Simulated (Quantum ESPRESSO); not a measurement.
HfGe: phonons with PBE+D3(BJ)

HfGe:

```
Hf Ge
1.0
     3.59577    0.00000    0.00000
     0.00000    3.59577    0.00000
     0.00000    0.00000    3.59577
Hf Ge
1 1
Direct
  0.00000 0.00000 0.00000
  0.50000 0.50000 0.50000
```

The cell was built by a generator and needn't be a form met in nature.

* Program: Quantum ESPRESSO 7.5
* Task: phonons
* Functional: PBE
* Dispersion: D3(BJ)
* Potentials or basis: GBRV 1.5 PBE
* Cutoff: 612 eV
* Density cutoff: 4898 eV
* k mesh: 7 × 7 × 7
* Occupations: cold, width 0.2 eV
* Spin: no spin polarisation
* Mixing beta: 0.5
* Most SCF iterations: 120
* SCF threshold: 4e-10 Ry

| Item | Value |
| --- | --- |
| Relaxed volume | 18.19 Å³/atom |
| Relaxed cell | a = 3.314 Å, b = 3.314 Å, c = 3.314 Å, α = 90.00°, β = 90.00°, γ = 90.00° |
| Space group after relaxing (to 0.05 Å) | Pm-3m (No. 221) |
| Pressure after relaxing | -0.2 GPa |
| Band gap on the k mesh | none (metal or under the smearing width) |
| Highest phonon frequency at Γ | 158 cm⁻¹ |

Step by step:
```csv
step,energy change (eV),largest force (eV/Å),pressure (GPa),volume (Å³)
1,0.0000,0.0000,-18.48,46.49
2,-0.4354,0.0000,-13.86,42.25
3,-0.7248,0.0000,0.01,36.38
4,-0.7248,0.0000,0.00,36.38
```

Final structure:
```yaml
crystal:
  lattice:
    - [3.31356, 0.00000, 0.00000]
    - [0.00000, 3.31356, 0.00000]
    - [0.00000, 0.00000, 3.31356]
  atoms:
    - { symbol: Hf, position: [0.00000, 0.00000, 0.00000] }
    - { symbol: Ge, position: [0.50000, 0.50000, 0.50000] }
```

Levels at points of the mesh, in eV from the Fermi level:
```csv
k point,band 10,band 11,band 12,band 13,band 14,band 15,band 16,band 17
"(0.00, 0.00, 0.00)",-11.71,-1.58,-1.58,1.94,1.94,1.94,3.74,3.74
```

Phonon frequencies in cm⁻¹ (negative: imaginary):
| q point | frequencies |
| --- | --- |
| (0.000, 0.000, 0.000) | 5 5 5 158 158 158 |

Optical modes at Γ, degenerate ones joined:
| cm⁻¹ | components | symmetry | active in |
| --- | --- | --- | --- |
| 158 | 3 | T1u | IR |

Run time: 3.7 min on 1 thread of Arm Neoverse V2, with other jobs on the host, peak memory 0.3 GiB.

Caveat: the mesh is thin for the phonons of a metal; the volume moved by over 15 % at a fixed basis, so the end points are rough; pairwise dispersion overbinds metals, which lowers pressure and volume. Spin-orbit coupling is left out, which matters for the levels of Hf.
